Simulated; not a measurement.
A 6-atom cell of SnGeO4 built on tetragonal HfO2 (relaxed group P-4m2) (it has left that coordination), relaxed with r2SCAN. Space group P-4m2 (No. 115), tetragonal; conventional cell a = 3.368 Å, c = 5.679 Å, 10.74 Å³ an atom. Sn has 4 O at 1.95 Å; Ge has 4 O at 1.86 Å; O has 2 Sn at 1.95 Å; O has 2 Ge at 1.86 Å.

```
Sn Ge O
1.0
     3.36797    0.00000    0.00000
     0.00000    3.36797    0.00000
     0.00000    0.00000    5.67923
Sn Ge O
1 1 4
Cartesian
  1.6840 1.6840 2.8396
  0.0000 0.0000 0.0000
  1.6840 0.0000 3.8202
  0.0000 1.6840 4.8811
  0.0000 1.6840 1.8591
  1.6840 0.0000 0.7981
```

The questions ask for values computed with a plane-wave code on this geometry. No magnetic order and no zero-point or thermal motion; the cell was built from a prototype and may be hypothetical.

Given (8×8×4 mesh): With r2SCAN the valence top lies at M and the conduction bottom at Γ, 1.56 eV higher; the smallest vertical gap, at Γ, is 1.69 eV.

Q: What does PBE give for the gap (8×8×4 mesh)?

A: The PBE gap is indirect, 0.99 eV (M to Γ), below the direct gap of 1.11 eV at Γ. The gap differs by -0.57 eV from r2SCAN's.

Q: Estimate the gap with PBE+SOC on 8×8×4.

A: The PBE+SOC gap is indirect, 0.99 eV (M to Γ), below the direct gap of 1.10 eV at Γ. Spin-orbit coupling itself accounts for +0.002 eV. The gap differs by -0.57 eV from r2SCAN's.

Q: Estimate the gap with HSE06 on 4×4×4.

A: HSE06 gives an indirect gap of 2.61 eV, from M to Γ; the least direct gap is 2.75 eV at Γ. The gap differs by +1.05 eV from r2SCAN's.

Q: Estimate the gap with PBE0 on 4×4×4.

A: With PBE0 the valence top lies at M and the conduction bottom at Γ, 3.33 eV higher; the smallest vertical gap, at Γ, is 3.46 eV. The gap differs by +1.77 eV from r2SCAN's.

Q: What are ε∞ and the Born charges with r2SCAN?

A: The clamped-ion dielectric constant comes out as 4.79 along x and y, 4.67 along z. Born charges, averaged over directions: Sn +4.23, Ge +4.40, O -2.17 to -2.14 e.

Q: Relaxed again with PBEsol, is the cell stable at the zone centre, and where do its optical modes lie?

A: All optical modes at Γ are real, from 74 to 768 cm⁻¹ without the longitudinal term; this says nothing of other wave vectors. With the long-range field the highest mode reaches 792 cm⁻¹. The program warns that the force constants, and all that is formed from them, aren't settled on this k mesh.

Q: What do these levels agree on?

A: r2SCAN covers 35 % of the step from PBE to HSE06, while HSE06 needs about 5 times r2SCAN's rough cost (on a coarser mesh). Spin-orbit coupling moves the least or the direct gap by up to 0.01 eV, so it can be left out where a tenth of an eV counts. Among these functionals the gap stays indirect.

Only the levels marked +SOC include spin-orbit coupling.

Run times: 10 timed runs behind this took 4.8 to 82 s of wall time each (median 33 s), on 4 threads of Arm Neoverse V2. Of these: PBE band structure (6 atoms), 4.8 s; r2SCAN single point (6 atoms), 8 s; r2SCAN relaxation (6 atoms), 22 s; PBE0 single point (6 atoms), 44 s; PBE relaxation (6 atoms), 63 s; PBEsol phonon run, 82 s. Launch command: `dft run input.yaml --threads 4 --pin off --max-ram 6451MiB --backend cpu --events-out ev --progress --plain --runs-dir out`. This isn't a like-for-like benchmark. The hosts were shared, so the times are rough. The program was a development build.
